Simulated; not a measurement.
A run of the program:

Contents of input:

```
crystal:
  lattice:
    - [4.49025951, 0.0, 0.0]
    - [-2.24512975, 3.8886788, 0.0]
    - [0.0, 0.0, 2.7588116]
  atoms:
    - { symbol: Mg, position: [0.0, 0.0, 0.0] }
    - { symbol: Se, position: [0.66666667, 0.33333333, 0.5] }
hamiltonian:
  xc: { exchange: pbe, correlation: pbe, exx: { coeff: 0.25, omega: 0.3 } }
  pseudopotentials: { kind: paw }
kpoints:
  mp_grid: { grid: [4, 4, 5] }
  band_path:
    path:
      - [[0.0, 0.0, 0.0], [0.5, 0.0, 0.0], [0.3333333333, 0.3333333333, 0.0], [0.0, 0.0, 0.0], [0.0, 0.0, 0.5], [0.5, 0.0, 0.5], [0.3333333333, 0.3333333333, 0.5], [0.0, 0.0, 0.5]]
      - [[0.5, 0.0, 0.5], [0.5, 0.0, 0.0]]
      - [[0.3333333333, 0.3333333333, 0.0], [0.3333333333, 0.3333333333, 0.5]]
    npoints: 4
scf:
  occupations: { method: fermi_dirac, width: 0.05 }
  n_extra_bands: 6
output:
  forces: true
  stress: true
  eigenvalues: true
  fatbands: false
```

Hardware: 1 × NVIDIA H100 80GB HBM3 with 2 threads of AMD EPYC 7R13 Processor (Zen 3) (shared host).

Question: Estimate the wall time of this run.

Answer: Run time: 34 s on 1 × NVIDIA H100 80GB HBM3 with 2 threads of AMD EPYC 7R13 Processor (Zen 3), on a shared host, peak memory 1.7 GiB. Counts: scf iterations 17, plane waves 939, k points 12, bands 19.
